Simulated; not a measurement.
Structure search for ErTl₃Br

Theory: DFT PBE, scalar-relativistic, plane waves, PAW, and for the lanthanide a 4f-in-core norm-conserving potential. Settings: cutoff 770 eV, Γ-centred meshes spaced at most about 0.3 Å⁻¹, and about 0.25 Å⁻¹ or finer for metals (2π included), Gaussian smearing. No spin polarisation.

Formation energies are uncorrected and refer to the elements' standard structures at the same level. The references include crystalline Br.

These are static total energies at zero pressure. Larger cells and other orderings weren't all tried, so the list isn't exhaustive. The k mesh leaves some 4 meV/atom of noise in the energy of each metallic cell. Spin–orbit coupling, which can matter for Tl, is left out. The reference form of Br is held partly by dispersion forces, which this level lacks.

Invented guesses were relaxed alike, and ends that match in structure were merged. ΔE counts from the first row. Coordination counts Er or Tl atoms around Br (for each partner element, those within 1.25 times its shortest distance or 1.15 times the sum of covalent radii, where it is the nearest in units of that sum or under 1.3; the shortest distance is added where it exceeds 1.18 times the sum of covalent radii). The ends were matched against large subsets of the Crystallography Open Database and the Materials Project, so a missing match doesn't prove that a structure is unreported.

```json
{"#": "1", "reached from": "random cell", "type and space group": "P4/mmm (No. 123)", "atoms": "5", "Å³/atom": "34.2", "coordination": "Br 4", "ΔE (meV/atom)": "0", "gap on mesh (eV)": "0.00", "in databases": "no match"}
{"#": "2", "reached from": "random cell", "type and space group": "R-3m (No. 166)", "atoms": "5", "Å³/atom": "40.1", "coordination": "Br 6 from 3.3 Å", "ΔE (meV/atom)": "89", "gap on mesh (eV)": "0.00", "in databases": "no match"}
{"#": "3", "reached from": "Sm3TlC type (Pm-3m)", "type and space group": "antiperovskite, Pm-3m (No. 221)", "atoms": "5", "Å³/atom": "40.5", "coordination": "Br 6", "ΔE (meV/atom)": "385", "gap on mesh (eV)": "0.00", "in databases": "no match"}
{"#": "4", "reached from": "SrSnO3 type (Pm-3m)", "type and space group": "Pm-3m (No. 221)", "atoms": "5", "Å³/atom": "44.6", "coordination": "Br 12 from 4.3 Å", "ΔE (meV/atom)": "388", "gap on mesh (eV)": "0.00", "in databases": "no match"}
```

The lowest: Space group P4/mmm (No. 123), tetragonal, a = 4.236 Å, c = 9.517 Å. Er has 8 Tl at 3.40 Å; around Tl on a site of symmetry 4mm lie 2 Tl at 3.14–3.23 Å and 4 Er at 3.40 Å; around Tl on a site of symmetry 4/mmm lie 4 Br at 3.00 Å and 2 Tl at 3.14 Å; around Br lie 4 Tl at 3.00 Å. Its energy over the elements is −0.09 eV/atom. It lies below the elements, which doesn't yet make it stable against other compounds or structures. An observed structure of this formula, if there is one, may be missing.

```
Er Tl Br
1.0
     4.23571    0.00000    0.00000
     0.00000    4.23571    0.00000
     0.00000    0.00000    9.51750
Er Tl Br
1 3 1
Direct
  0.00000 0.00000 0.00000
  0.50000 0.50000 0.16990
  0.50000 0.50000 0.83010
  0.50000 0.50000 0.50000
  0.00000 0.00000 0.50000
```

The second: Space group R-3m (No. 166), trigonal, a = 6.521 Å, c = 16.339 Å. Er has 6 Tl at 3.26 Å; around Tl lie 2 Er at 3.26 Å, 4 Tl at 3.26 Å and 2 Br at 3.31 Å; around Br lie 6 Tl at 3.31 Å. Counting Er or Tl atoms around Br, the first has Br 4 and the second has Br 6 from 3.3 Å. Cells relaxed within their symmetry can be saddle points. Some structure types and database cells were kept out of the candidates from the start, so a known form may be missing.

The lanthanide is trivalent by construction, without f bands, f moments or other valences. The reference runs of the other elements, and any phases without the lanthanide, used 420 eV, which shifts energies against them by under 10 meV/atom. The lanthanide's reference is the lowest of its hcp, dhcp and fcc cells.
